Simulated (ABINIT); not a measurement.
# AlCl (Fm-3m) in ABINIT: notebook

The runs below take AlCl through single point, with PBE, r2SCAN.

Program: ABINIT 10.8.3 (patched build). These are calculated values, not measurements. Logs are shortened: lines on timing, memory, paths and dates and some standing lists are left out, and cuts for length are marked. The log counts tension as positive stress, the text compression.

**1. The structure**

It takes space group Fm-3m (No. 225, cubic). Conventional cell: a = 5.697 Å, b = 5.697 Å, c = 5.697 Å, α = 90.00°, β = 90.00°, γ = 90.00°. Al (site symmetry m-3m) is surrounded by 6 Cl at 2.85 Å. Cl (site symmetry m-3m) is surrounded by 6 Al at 2.85 Å.

The cell was built by a generator and needn't be a form met in nature.

**2. Single point, PBE**

run.abi

```
pp_dirpath "./"
pseudos "Al.upf, Cl.upf"

acell 3*1.0 Angstrom
rprim
     0.0000000000     2.8486347600     2.8486347600
     2.8486347600     0.0000000000     2.8486347600
     2.8486347600     2.8486347600     0.0000000000
ntypat 2
znucl 13 17
natom 2
typat 1 2
xred
     0.5000000000     0.5000000000     0.5000000000
     0.0000000000     0.0000000000     0.0000000000

ecut 680.284656 eV

kptopt 1
ngkpt 6 6 6
nshiftk 1
shiftk 0.0 0.0 0.0

ixc 11

nband 9
occopt 3
tsmear 0.00183747

nstep 100
tolvrs 1.0e-10

iomode 3
prtwf 0
prtden 0
prteig 0
prtebands 0
enunit 1
prtvol 2
```

Potentials or basis: PseudoDojo NC SR PBE v0.5 stringent.

Started as:

```
$ abinit run.abi > log 2>&1
```

run.abo:

```text
.Version 10.8.3 of ABINIT
 Symmetries : space group Fm -3 m (#225); Bravais cF (face-center cubic)
================================================================================
 Values of the parameters that define the memory need of the present run
     intxc =       0    ionmov =       0      iscf =       7    lmnmax =       6
     lnmax =       6     mgfft =      36  mpssoang =       3    mqgrid =    3001
     natom =       2  nloc_mem =       1    nspden =       1   nspinor =       1
    nsppol =       1      nsym =      48    n1xccc =    2501    ntypat =       2
    occopt =       3   xclevel =       2
       mpw =        1877          nfft =       46656          nkpt =          16
================================================================================
================================================================================

--------------------------------------------------------------------------------
------------- Echo of variables that govern the present computation ------------
--------------------------------------------------------------------------------
 -outvars: echo values of preprocessed input variables --------
            acell      1.8897261259E+00  1.8897261259E+00  1.8897261259E+00 Bohr
              amu      2.69815390E+01  3.54527000E+01
             ecut      2.50000000E+01 Hartree
           enunit           1
              ixc          11
         kptrlatt        6    0    0      0    6    0      0    0    6
          kptrlen      4.56774536E+01
            natom           2
            nband           9
            ngfft          36      36      36
             nkpt          16
            nstep         100
             nsym          48
           ntypat           2
           occopt           3
           prtden           0
        prtebands           0
           prteig           0
           prtvol           2
            prtwf           0
            rprim      0.0000000000E+00  2.8486347600E+00  2.8486347600E+00
                       2.8486347600E+00  0.0000000000E+00  2.8486347600E+00
                       2.8486347600E+00  2.8486347600E+00  0.0000000000E+00
          spgroup         225
           tolvrs      1.00000000E-10
           tsmear      1.83747000E-03 Hartree
            typat      1  2
           xangst      2.8486347600E+00  2.8486347600E+00  2.8486347600E+00
                       0.0000000000E+00  0.0000000000E+00  0.0000000000E+00
            xcart      5.3831395291E+00  5.3831395291E+00  5.3831395291E+00
                       0.0000000000E+00  0.0000000000E+00  0.0000000000E+00
             xred      5.0000000000E-01  5.0000000000E-01  5.0000000000E-01
                       0.0000000000E+00  0.0000000000E+00  0.0000000000E+00
            znucl       13.00000   17.00000

================================================================================

 chkinp: Checking input parameters for consistency.

================================================================================
== DATASET  1 ==================================================================

--- !DatasetInfo
iteration_state: {dtset: 1, }
dimensions: {natom: 2, nkpt: 16, mband: 9, nsppol: 1, nspinor: 1, nspden: 1, mpw: 1877, }
cutoff_energies: {ecut:  25.0, pawecutdg:  -1.0, }
electrons: {nelect:   1.00000000E+01, charge:   0.00000000E+00, occopt:   3.00000000E+00, tsmear:   1.83747000E-03, }
meta: {optdriver: 0, ionmov: 0, optcell: 0, iscf: 7, paral_kgb: 0, }
...

 Exchange-correlation functional for the present dataset will be:
[... 81 lines left out ...]
    1        2.00000          0.83641042
    2        2.00000          5.04171603
================================================================================

 ----iterations are completed or convergence reached----

 Mean square residual over all n,k,spin=   83.892E-08; max=  50.327E-06
   0.0000  0.0000  0.0000    1  2.56063E-05 kpt; spin; max resid(k); each band:
  1.59E-14 2.32E-15 2.23E-15 8.08E-15 2.00E-14 3.86E-10 1.27E-05 2.56E-05
  4.90E-10
   0.1667  0.0000  0.0000    1  2.07372E-06 kpt; spin; max resid(k); each band:
  1.46E-14 3.07E-14 5.63E-15 5.39E-15 2.84E-14 4.44E-12 9.13E-12 7.63E-11
  2.07E-06
   0.3333  0.0000  0.0000    1  5.25656E-09 kpt; spin; max resid(k); each band:
  1.07E-14 3.19E-14 5.32E-15 3.00E-15 2.98E-14 3.91E-14 3.08E-13 2.71E-13
  5.26E-09
   0.5000  0.0000  0.0000    1  4.25199E-12 kpt; spin; max resid(k); each band:
  7.96E-15 3.32E-14 1.12E-15 7.76E-16 3.16E-14 4.26E-14 5.31E-14 3.34E-14
  4.25E-12
   0.1667  0.1667  0.0000    1  1.17781E-11 kpt; spin; max resid(k); each band:
  1.37E-14 2.71E-14 1.11E-14 1.12E-14 3.30E-14 1.84E-14 4.89E-12 3.97E-12
  1.18E-11
   0.3333  0.1667  0.0000    1  5.31762E-12 kpt; spin; max resid(k); each band:
  1.06E-14 3.08E-14 8.17E-15 9.39E-15 3.41E-14 1.34E-14 2.30E-13 6.46E-13
[... 16 lines left out ...]
  -0.3333  0.3333  0.0000    1  9.61580E-12 kpt; spin; max resid(k); each band:
  6.60E-15 2.92E-14 2.03E-14 7.97E-15 2.64E-14 3.16E-14 2.30E-14 8.53E-14
  9.62E-12
   0.5000  0.5000  0.0000    1  3.88828E-13 kpt; spin; max resid(k); each band:
  2.98E-15 2.44E-14 2.07E-14 2.11E-14 3.30E-15 3.54E-14 3.89E-13 2.81E-14
  1.43E-13
   0.5000  0.3333  0.1667    1  1.57358E-12 kpt; spin; max resid(k); each band:
  7.40E-15 2.89E-14 1.89E-14 1.19E-14 3.38E-14 5.16E-14 9.92E-14 1.79E-14
  1.57E-12
  -0.3333  0.3333  0.1667    1  5.03269E-05 kpt; spin; max resid(k); each band:
  6.96E-15 2.97E-14 1.67E-14 1.46E-14 3.12E-14 2.01E-14 1.95E-13 5.70E-13
  5.03E-05
  -0.3333  0.5000  0.1667    1  5.78843E-12 kpt; spin; max resid(k); each band:
  3.89E-15 2.08E-14 2.77E-14 2.22E-14 3.15E-14 1.02E-14 1.91E-14 3.07E-13
  5.79E-12
 reduced coordinates (array xred) for    2 atoms
       0.500000000000      0.500000000000      0.500000000000
       0.000000000000      0.000000000000      0.000000000000
 rms dE/dt=  0.0000E+00; max dE/dt=  0.0000E+00; dE/dt below (all hartree)
    1       0.000000000000      0.000000000000      0.000000000000
    2       0.000000000000      0.000000000000      0.000000000000

 cartesian coordinates (angstrom) at end:
    1      2.84863476000000     2.84863476000000     2.84863476000000
    2      0.00000000000000     0.00000000000000     0.00000000000000

 cartesian forces (hartree/bohr) at end:
    1     -0.00000000000000    -0.00000000000000    -0.00000000000000
    2     -0.00000000000000    -0.00000000000000    -0.00000000000000
 frms,max,avg= 0.0000000E+00 0.0000000E+00   0.000E+00  0.000E+00  0.000E+00 h/b

 cartesian forces (eV/Angstrom) at end:
    1     -0.00000000000000    -0.00000000000000    -0.00000000000000
    2     -0.00000000000000    -0.00000000000000    -0.00000000000000
 frms,max,avg= 0.0000000E+00 0.0000000E+00   0.000E+00  0.000E+00  0.000E+00 e/A
 length scales=  1.889726125908  1.889726125908  1.889726125908 bohr
              =  1.000000000000  1.000000000000  1.000000000000 angstroms
 Fermi (or HOMO) energy (eV) =   4.79183   Average Vxc (eV)=  -8.83343
 Eigenvalues (   eV  ) for nkpt=  16  k points:
 kpt#   1, nband=  9, wtk=  0.00463, kpt=  0.0000  0.0000  0.0000 (reduced coord)
 -12.77692   -0.20047   -0.20047   -0.20047    0.48443    9.83332    9.83832    9.84968
   9.95773
 kpt#   2, nband=  9, wtk=  0.03704, kpt=  0.1667  0.0000  0.0000 (reduced coord)
 -12.68514   -1.54389   -0.24591   -0.24591    1.91956    8.01849    8.48850    8.48850
  10.59233
 kpt#   3, nband=  9, wtk=  0.03704, kpt=  0.3333  0.0000  0.0000 (reduced coord)
 -12.48970   -2.75888   -0.32956   -0.32956    3.44539    6.24156    7.28466    7.28466
  11.08482
 kpt#   4, nband=  9, wtk=  0.01852, kpt=  0.5000  0.0000  0.0000 (reduced coord)
 -12.38515   -3.22292   -0.36824   -0.36824    4.52804    5.05631    6.86321    6.86321
  11.80246
 kpt#   5, nband=  9, wtk=  0.02778, kpt=  0.1667  0.1667  0.0000 (reduced coord)
 -12.65586   -1.52986   -0.42791   -0.42791    2.17715    7.20131    8.74613    9.10064
   9.10064
 kpt#   6, nband=  9, wtk=  0.11111, kpt=  0.3333  0.1667  0.0000 (reduced coord)
 -12.49698   -2.36309   -0.59575   -0.57648    3.02150    6.26284    7.75771    8.32789
[... 16 lines left out ...]
 kpt#  12, nband=  9, wtk=  0.05556, kpt= -0.3333  0.3333  0.0000 (reduced coord)
 -12.30125   -2.39920   -1.81155   -0.66914    3.08625    6.38695    7.76523    8.04386
  10.83435
 kpt#  13, nband=  9, wtk=  0.01389, kpt=  0.5000  0.5000  0.0000 (reduced coord)
 -12.28096   -2.34770   -1.02681   -1.02681    1.17341    7.04665    8.57296    9.61971
   9.61971
 kpt#  14, nband=  9, wtk=  0.11111, kpt=  0.5000  0.3333  0.1667 (reduced coord)
 -12.36809   -2.50628   -1.20398   -0.73116    3.12180    6.33170    7.66681    7.88541
  10.57935
 kpt#  15, nband=  9, wtk=  0.11111, kpt= -0.3333  0.3333  0.1667 (reduced coord)
 -12.30124   -2.49959   -1.48345   -0.95857    3.25012    6.22050    7.84978    7.89382
  11.78493
 kpt#  16, nband=  9, wtk=  0.05556, kpt= -0.3333  0.5000  0.1667 (reduced coord)
 -12.27454   -2.07267   -1.55523   -1.42424    2.44337    7.52068    7.53314    8.24857
  10.62860
 Total charge density [el/Bohr^3]
)     Maximum=    2.6550E-01  at reduced coord.    0.0833    0.8611    0.9722
)Next maximum=    2.6550E-01  at reduced coord.    0.8611    0.0833    0.9722
)     Minimum=    2.7150E-03  at reduced coord.    0.2500    0.2500    0.2500
)Next minimum=    2.7150E-03  at reduced coord.    0.7500    0.7500    0.7500
   Integrated=    1.0000E+01

--- !EnergyTerms
iteration_state     : {dtset: 1, }
comment             : Components of total free energy in Hartree
kinetic             :  6.31190875910026E+00
hartree             :  3.11751373792052E+00
xc                  : -5.49273505534523E+00
Ewald energy        : -1.44753252156520E+01
psp_core            :  4.23388096621997E-01
local_psp           : -1.12809957724337E+01
non_local_psp       :  2.66732096284893E+00
internal            : -1.87289244869392E+01
'-kT*entropy'       : -4.38552947752475E-06
total_energy        : -1.87289288724687E+01
total_energy_eV     : -5.09640117522251E+02
band_energy         : -9.92151792990145E-01
...

 Cartesian components of stress tensor (hartree/bohr^3)
  sigma(1 1)= -1.83437913E-04  sigma(3 2)=  0.00000000E+00
  sigma(2 2)= -1.83437913E-04  sigma(3 1)=  0.00000000E+00
  sigma(3 3)= -1.83437913E-04  sigma(2 1)=  0.00000000E+00

-Cartesian components of stress tensor (GPa)         [Pressure=  5.3969E+00 GPa]
- sigma(1 1)= -5.39692974E+00  sigma(3 2)=  0.00000000E+00
- sigma(2 2)= -5.39692974E+00  sigma(3 1)=  0.00000000E+00
- sigma(3 3)= -5.39692974E+00  sigma(2 1)=  0.00000000E+00

== END DATASET(S) ==============================================================
================================================================================

 -outvars: echo values of variables after computation  --------
            acell      1.8897261259E+00  1.8897261259E+00  1.8897261259E+00 Bohr
           etotal     -1.8728928872E+01
            fcart     -0.0000000000E+00 -0.0000000000E+00 -0.0000000000E+00
                      -0.0000000000E+00 -0.0000000000E+00 -0.0000000000E+00
            rprim      0.0000000000E+00  2.8486347600E+00  2.8486347600E+00
                       2.8486347600E+00  0.0000000000E+00  2.8486347600E+00
                       2.8486347600E+00  2.8486347600E+00  0.0000000000E+00
           strten     -1.8343791334E-04 -1.8343791334E-04 -1.8343791334E-04
                       0.0000000000E+00  0.0000000000E+00  0.0000000000E+00
           xangst      2.8486347600E+00  2.8486347600E+00  2.8486347600E+00
                       0.0000000000E+00  0.0000000000E+00  0.0000000000E+00
             xred      5.0000000000E-01  5.0000000000E-01  5.0000000000E-01
                       0.0000000000E+00  0.0000000000E+00  0.0000000000E+00
 Calculation completed.
```

Wall time 6.7 s (1 thread of Arm Neoverse V2, shared host); peak memory 0.06 GiB.

What came out:

- Free energy: -509.6401 eV
- Pressure: 5.4 GPa
- Band gap on the k mesh: 0.53 eV, direct
- Valence electrons inside the program's atomic spheres: Al 0.84; Cl 5.04

Caveat: the cutoff is short for stress, so the pressure is rough.

**3. Single point, r2SCAN**

run.abi

```
# Pseudopotentials
pp_dirpath "./"
pseudos "Al.upf, Cl.upf"

# Structure
acell 3*1.0
rprim
     0.0000000000     5.3831395255     5.3831395255
     5.3831395255     0.0000000000     5.3831395255
     5.3831395255     5.3831395255     0.0000000000
ntypat 2
znucl 13 17
natom 2
typat 1 2
xred
     0.5000000000     0.5000000000     0.5000000000
     0.0000000000     0.0000000000     0.0000000000

# Plane-wave basis
ecut 30.0

# k points
kptopt 1
ngkpt 6 6 6
nshiftk 1
shiftk 0.0 0.0 0.0

# Exchange and correlation
ixc -497498
usekden 1
nc_xccc_gspace 1
boxcutmin 3.0

# Bands and occupations
nband 9
occopt 3
tsmear 0.05 eV

# SCF cycle
nstep 100
tolvrs 1.0e-9

# Output
iomode 3
prtwf 0
prtden 0
prteig 0
prtebands 0
prtvol 2
```

Potentials or basis: PseudoDojo NC SR PBE v0.5 stringent.

Started as:

```
$ abinit run.abi > log 2>&1
```

Run time: 92 s. Hardware: 1 thread of Arm Neoverse V2, shared host; peak memory 0.15 GiB.

The run converged. Its results:

* Free energy: -516.0525 eV
* Pressure: 5.4 GPa
* Band gap on the k mesh: 0.34 eV, direct
* Valence electrons inside the program's atomic spheres: Al 0.84; Cl 5.07

Levels at points of the mesh, in eV from the valence-band top:
```
           k point  band 1  band 2  band 3  band 4  band 5  band 6  band 7  band 8  band 9
(0.00, 0.00, 0.00)  -18.42   -5.24   -5.24   -5.24   -4.33    5.54    5.54    5.56    5.62
(0.50, 0.00, 0.00)  -18.03   -8.32   -5.40   -5.40    0.00    0.34    2.33    2.33    7.60
(0.50, 0.50, 0.00)  -17.92   -7.39   -6.07   -6.07   -3.71    2.69    4.15    5.23    5.23
```

Caveat: a meta-GGA on potentials with a model core is unreliable; the potentials were made for another functional, which shifts forces and pressure.
